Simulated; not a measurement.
All numbers below come from DFT PBE, scalar-relativistic, plane waves, PAW. Settings: cutoff 420 eV, Γ-centred meshes spaced at most about 0.3 Å⁻¹ (2π included), Gaussian smearing. No spin polarisation.

Each guess is relaxed in cell and atoms at zero pressure, on a coarse mesh first where it starts far from rest and then on a converged one. The steps can't lower the symmetry of the start, but it can rise. Energies are static (0 K, no zero-point motion).

Two unrelaxed guesses for ZnCd2Se3:

A.

```
Zn Cd Se
1.0
     4.11139    0.00000    0.00000
    -2.05569    3.56057    0.00000
     0.00000    0.00000   10.07080
Zn Cd Se
1 2 3
Cartesian
  0.0000 2.3737 6.7139
  0.0000 0.0000 0.0000
  2.0557 1.1868 3.3569
  0.0000 2.3737 9.2316
  2.0557 1.1868 5.8746
  0.0000 0.0000 2.5177
```

B.

```
Zn Cd Se
1.0
     4.11139    0.00000    0.00000
    -2.05569    3.56057    0.00000
     0.00000    0.00000   10.07080
Zn Cd Se
1 2 3
Cartesian
  2.0557 1.1868 6.7139
  0.0000 0.0000 0.0000
  0.0000 2.3737 3.3569
  0.0000 0.0000 7.5531
  2.0557 1.1868 4.1962
  0.0000 2.3737 0.8392
```

Question: Where do they end, and which end is lower?

Answer: Both fall into one structure. A: P3m1 at 24.6 Å³/atom → P3m1 at 27.6 Å³/atom; B: P3m1 at 24.6 Å³/atom → P3m1 at 27.6 Å³/atom. Conventional cell: a = 4.265 Å, c = 10.521 Å. Zn has 4 Se at 2.48–2.57 Å; around Cd on its first site lie 4 Se at 2.65–2.68 Å; around Cd on its second site lie 4 Se at 2.65–2.67 Å; Se on its first site has 3 Zn at 2.57 Å and 1 Cd at 2.68 Å; 2 more sites not described.

```
CELL_PARAMETERS angstrom
4.26471 0.00000 0.00000
-2.13235 3.69335 0.00000
0.00000 0.00000 10.52057
ATOMIC_POSITIONS crystal
Zn 0.00000 0.00000 0.66740
Cd 0.33333 0.66667 0.99073
Cd 0.66667 0.33333 0.33861
Se 0.33333 0.66667 0.73636
Se 0.00000 0.00000 0.43180
Se 0.66667 0.33333 0.08510
```

Ends held by symmetry can be saddle points. This end isn't the lowest form computed: that has Zn and Cd ordered on zinc blende sites, space group I-4m2 (No. 119) and lies 9 meV/atom below it. Some candidate types were left out of the draw beforehand, so a known form may be missing.
